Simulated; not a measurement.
The calculation used DFT PBE, scalar-relativistic, plane waves, PAW. Cutoff 420 eV, Γ-centred meshes of about 0.25 Å⁻¹ or finer for metals and 0.3 Å⁻¹ for insulators (2π included), Gaussian smearing. No spin polarisation.

All energies are static (0 K, no zero-point motion).

Compare these two cells of B2Pd3Pt, each relaxed at this level.

1.

```yaml
crystal:
  lattice:
    - [4.73862, 0.00000, 0.00000]
    - [0.00000, 3.18721, 0.00000]
    - [-0.08744, 0.00000, 5.17776]
  atoms:
    - { symbol: B, position: [0.00290, 0.00000, 0.00348] }
    - { symbol: B, position: [0.49281, 0.50000, 0.49595] }
    - { symbol: Pd, position: [0.24364, 0.50000, 0.84249] }
    - { symbol: Pd, position: [0.75605, 0.50000, 0.15560] }
    - { symbol: Pd, position: [0.74781, 0.00000, 0.65891] }
    - { symbol: Pt, position: [0.25678, 0.00000, 0.34356] }
```

2.

```yaml
crystal:
  lattice:
    - [3.82654, 0.00000, 0.00000]
    - [0.00000, 3.82654, 0.00000]
    - [0.00000, 0.00000, 5.33167]
  atoms:
    - { symbol: B, position: [0.00000, 0.50000, 0.79551] }
    - { symbol: B, position: [0.50000, 0.00000, 0.20449] }
    - { symbol: Pd, position: [0.50000, 0.50000, 0.00000] }
    - { symbol: Pd, position: [0.00000, 0.50000, 0.41840] }
    - { symbol: Pd, position: [0.50000, 0.00000, 0.58160] }
    - { symbol: Pt, position: [0.00000, 0.00000, 0.00000] }
```

Question: Which form is favoured at zero pressure, and by what margin per atom?

Answer: Cell 1 is lower, by 133 meV/atom. Cell 1 has space group Pm (No. 6), 13.0 Å³/atom and no gap on its mesh; cell 2 has space group P-4m2 (No. 115), 13.0 Å³/atom and no gap. Counting B atoms around Pd and Pt (those within 1.25 times the shortest such distance or 1.15 times the sum of covalent radii, 1.27 where that leaves under three; a slash parts the counts of unlike sites), cell 1 has Pd 3, Pt 3 and cell 2 has Pd 1/4, Pt 4. Both come from trial cells of a structure search.

Spin–orbit coupling, which can matter for Pt, is left out. Trial moments fell under 0.15 μB along the way in Pm and P-4m2; another start might hold them. With atoms moved at random, cell 1 came back. Cell 2 had no clear such test and can be a saddle point.

Wall times, where recorded: PBE single point (2 runs, 6 atoms), 14 to 30 s each on one thread; PBE cell relaxation (2 runs, 6 atoms), 73 s to 3.7 min each on one thread; PBE phonon run, 17 min on 3 threads. They ran on Intel Xeon 6975P-C (Granite Rapids). Launch command of the longest: `dft run input.yaml --threads 3 --pin off --max-ram 7680MiB --backend cpu --events-out ev --progress --plain --runs-dir out`. This isn't a like-for-like benchmark. The hosts were shared, and the program was a development build.
